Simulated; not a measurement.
Surface calculation: fcc Ni (111), 4 layers

The slab is cut from the fcc crystal, the stable phase, as relaxed on PAW files (10.53 Å³/atom), with 16 Å of vacuum and a dipole correction:

```xyz
4
Lattice="2.4599 0.0000 0.0000 -1.2300 2.1303 0.0000 0.0000 0.0000 22.0255" Properties=species:S:1:pos:R:3 pbc="T T T"
Ni    0.0000    0.0000    8.0000
Ni    0.0000    1.4202   10.0085
Ni    1.2300    0.7101   12.0170
Ni    0.0000    0.0000   14.0255
```

All numbers are r²SCAN results (scalar-relativistic) from the program, with a Γ-centred 15×15×1 k mesh, Fermi–Dirac smearing of 0.1 eV, spin-polarised from start moments Ni1 1, Ni2 1, Ni3 1, Ni4 1 μB. Methods: LAPW: all electrons, basis error target 1 meV/atom; PAW: frozen-core files, cutoff 500 eV.

The bulk energy comes from a cell in the slab's orientation on a 15×15×6 mesh. The surface energy is (E(slab) − N·E(bulk))/2A at zero smearing, the mean of both faces; thin slabs carry quantum-size effects.

Other magnetic orders may lie lower. The PAW files were made under PBE.

Q: As cut, the LAPW slab lies 1.401 eV above 4 atoms of bulk. What surface energy is that?

A: Over two faces of 5.24 Å² it is 133.6 meV/Å², and times 16.02 J/m² per eV/Å² that gives γ = 2.141 J/m².

Q: What do relaxation and the other method give, and what work function comes out?

A: 

| method | γ as cut (J/m²) | γ relaxed (J/m²) | Φ as cut (eV) | Φ relaxed (eV) |
| --- | --- | --- | --- | --- |
| LAPW | 2.141 | 2.137 | 4.90 | 4.90 |
| PAW | 2.154 | 2.148 | 4.92 | 4.92 |

Q: How do the spacings between the planes relax?

A: From the bottom face up: d12 -1.2 % of 2.009 Å, d23 -0.3 % of 2.009 Å, d34 -1.2 % of 2.009 Å.

Q: How do the moments vary through the slab?

A: Ni1 0.85, Ni2 0.80, Ni3 0.80, Ni4 0.85 μB in the LAPW spheres; the bulk has Ni 0.77 μB.

Q: A field of 0.5 V/Å is applied along the normal, atoms held. What follows?

A: LAPW finds an induced dipole of 0.1352 e·Å a cell (PAW 0.1350), that is 9.33 Å for 4πα over the area, against 5.97 Å between the outer atoms.

Q: What changes if the vacuum is set to 11 Å?

A: LAPW then gives: no gap, work function 4.90 eV; PAW: no gap, work function 4.92 eV. The program warns that the vacuum is too thin.

Time and hardware: 10 timed runs behind this (inputs of 3 to 4 atoms) needed 50 s to 7.6 min of wall time each (median 2.6 min), on 2 threads of Arm Neoverse V1. Launch command: `dft run input.yaml --threads 2 --pin off --max-ram 6144MiB --backend cpu --events-out ev --progress --plain --runs-dir out`. The hosts were shared, and the program was a development build.
